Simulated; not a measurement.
An input:

```yaml
crystal:
  lattice:
    - [4.2135985947, 0.0, 0.0]
    - [-2.1067992973, 3.6490834244, 0.0]
    - [0.0, 0.0, 2.6035953973]
  atoms:
    - { symbol: Ir, position: [0.0, 0.0, 0.0] }
    - { symbol: Ir, position: [0.3333333333, 0.6666666667, 0.5] }
    - { symbol: Ir, position: [0.6666666667, 0.3333333333, 0.5] }
hamiltonian:
  xc: rpbe
  pseudopotentials:
    kind: paw
    paw:
      Ir: "pseudopotentials/Ir.paw"
basis:
  ecutwfc: 420
  fft_grid_basis: typed
kpoints:
  mp_grid: { grid: [11, 11, 15], shift: [0, 0, 0] }
magnetization:
  spin_polarized: false
scf:
  occupations: { method: fermi_dirac, width: 0.1 }
output:
  stress: true
  write_density: true
  write_potential: true
  elf: true
  volumetric_format: npy
```

Output

```
Engine: dft, aarch64-unknown-linux-gnu
Pseudopotentials: kind: paw
Pseudopotential: Ir, paw, valence charge 17, recommended cutoff 420 eV (normal) 
Functional definition: RPBE
  parameter kappa = 0.804
  parameter beta = 0.06672455060314922
  exchange = rpbe_x(kappa = kappa, mu = beta*pi^2/3)
  correlation = pbe_c(beta = beta)
Crystal: 3 atoms, lattice volume = 40.032 Å³
Basis set: ecut = 420 eV, 783 PW (Γ)
Bands: 31, of which v1, the nominal top of the filled ones, is band 26 counted from 1 (25 counted from 0)
Symmetry: 24 space group operations
Space group: P6/mmm (ITA 191), of the structure as read, at distance tolerance 3.4e-5 Å
k-points: 128 of 1815
Non-local potential: Ir, projectors of the file, l = 0: 3, l = 1: 2, l = 2: 2, l = 3: 1
PAW form: soft (Blöchl's): semilocal exchange-correlation on the pseudo side does not see the compensation charge
PAW frozen core: Ir, regenerated for the run's functional, and the local potential with it (the file was generated under x = pbe(κ = 0.804, μ = 0.2195149727645171), c = pbe(β = 0.06672455060314922))
PAW one-centre angular grid: Ir, 590 points (default); XC on 64 Gauss nodes
Initial density: superposition of atomic densities (neutral atoms: chi_scale 0, normalization atom), corrected by the library's trained network
Initial wavefunctions: pseudopotential atomic-orbital guess
Functional: x = rpbe, c = pbe(β = 0.06672455060314922)
SCF iter   1: F=—  HF=-35844.553538 eV  |F-HF|=—  |Δ(HF+E_count)|=         —  Δρ=9.16e-3  dr2=1.13e-2  ethr=1.77e-3  ⟨swp⟩=5.3  Hψ=14001  notcnv=0
SCF iter   2: F=—  HF=-35844.556531 eV  |F-HF|=—  |Δ(HF+E_count)|=   2.99e-3  Δρ=5.40e-3  dr2=5.10e-3  ethr=2.22e-5  ⟨swp⟩=2.0  Hψ=5901  notcnv=0
SCF iter   3: F=—  HF=-35844.557807 eV  |F-HF|=—  |Δ(HF+E_count)|=   1.28e-3  Δρ=5.31e-4  dr2=9.22e-5  ethr=9.99e-6  ⟨swp⟩=2.2  Hψ=5541  notcnv=0
SCF iter   4: F=—  HF=-35844.557781 eV  |F-HF|=—  |Δ(HF+E_count)|=   2.52e-5  Δρ=2.03e-4  dr2=1.68e-5  ethr=1.81e-7  ⟨swp⟩=2.0  Hψ=6558  notcnv=0
SCF iter   5: F=—  HF=-35844.557778 eV  |F-HF|=—  |Δ(HF+E_count)|=   3.49e-6  Δρ=2.91e-5  dr2=1.21e-7  ethr=3.29e-8  ⟨swp⟩=2.5  Hψ=6164  notcnv=0
SCF iter   6: F=-35844.557778 eV  HF=-35844.557778 eV  |F-HF|=2.65e-9  |Δ(HF+E_count)|=   1.00e-9  Δρ=4.37e-6  dr2=4.46e-9  ethr=1.96e-10  ⟨swp⟩=7.7  Hψ=23740  notcnv=0
SCF 1 converged in 6 iterations: F = -35844.557778 eV  dr2 = 4.46e-9
SCF converged after 6 iterations
Free energy (F): -35844.557778 eV
Harris-Foulkes:  -35844.557778 eV  (|F-HF|=2.65e-9)
Internal energy: -35844.427645 eV  (E = F + TS)
E sigma→0 (E₀):  -35844.492711 eV
Entropy (-TS):   -0.130133 eV (-43.378 meV/atom)
Fermi energy:    27.845675 eV
--- Per-component energies (eV) ---
  E_band       = -156.122306
  E_kinetic    = 1883.614974
  E_local      = -3018.237513  (includes V_loc(G=0)·N_el)
  E_nonlocal   = 217.775435
  E_hartree    = 1181.210611
  E_xc         = -809.193838
  E_vxc        = -906.313159  (∫ρ·V_xc dr)
  E_paw        = -27711.874413  (= ΣΔE_a)
  E_vpaw       = -695.381059  (= ΣTr[D̂ρ^β])
  E_aug_tail   = 0.000194  (compensation charges beyond the density's cutoff)
  E_ewald      = -7587.628529
  E_core_change = -0.094566  (= ΣΔE_core)
  E_smearing   = -0.130133  (= −TS)
  E_closure    = -0.000000  (closes the sum)
  Σ components = -35844.557778   (vs F -35844.557778, Δ=0.00e0)
--- Stress (GPa, compression-positive) ---
       56.133980       0.000000       0.000000
        0.000000      56.133980       0.000000
        0.000000       0.000000      49.851865
  P = ⅓ Tr σ = 54.0399 GPa (540.399 kbar)
--- Band table (eV; the first three rows and the last of 128) ---
  k-point 0: bands = ["-65.1627", "-65.0114", "-65.0034", "-22.5549", "-22.5549", "-22.0961", "-22.0961", "-21.7850", "-21.5572", "-21.5572", "-21.5550", "-21.4719", "16.1217", "19.7593", "22.4266", "22.7296", "22.7296", "22.7496", "22.7496", "23.2776", "24.3478", "24.3478", "25.4408", "25.4408", "25.5022", "25.5022", "29.2496", "29.2496", "34.5801", "35.9415", "37.0625"]
  k-point 1: bands = ["-65.1606", "-65.0098", "-65.0021", "-22.5517", "-22.5517", "-22.0883", "-22.0883", "-21.8112", "-21.5868", "-21.5599", "-21.5599", "-21.4989", "16.2653", "19.9246", "22.5909", "22.5909", "22.6059", "22.6059", "22.6549", "23.4353", "24.2250", "24.2250", "25.5015", "25.5015", "25.6815", "25.6815", "29.1479", "29.1479", "34.5094", "35.9693", "37.1589"]
  k-point 2: bands = ["-65.1547", "-65.0052", "-64.9984", "-22.5426", "-22.5426", "-22.0656", "-22.0656", "-21.8849", "-21.6763", "-21.5749", "-21.5680", "-21.5680", "16.6792", "20.3917", "22.1495", "22.1495", "22.2778", "22.2778", "23.3279", "23.9121", "24.0991", "24.0991", "25.4667", "25.4667", "26.1448", "26.1448", "28.9145", "28.9145", "34.2970", "36.0476", "37.3843"]
  k-point 127: bands = ["-65.0516", "-65.0372", "-64.9740", "-22.7127", "-22.2788", "-22.2338", "-22.2104", "-22.1131", "-22.0340", "-21.7923", "-21.7677", "-21.5809", "19.3643", "20.6921", "21.0374", "21.5799", "21.8583", "22.2292", "22.7383", "23.5532", "24.5006", "24.5225", "26.0718", "28.2146", "28.6429", "29.1037", "29.6201", "30.1271", "32.3263", "33.5257", "35.0794"]
```

Time and hardware: the RPBE equation of state behind this (3 atoms in its input) took 6.7 s on 2 threads (processor not recorded). The program was a development build.
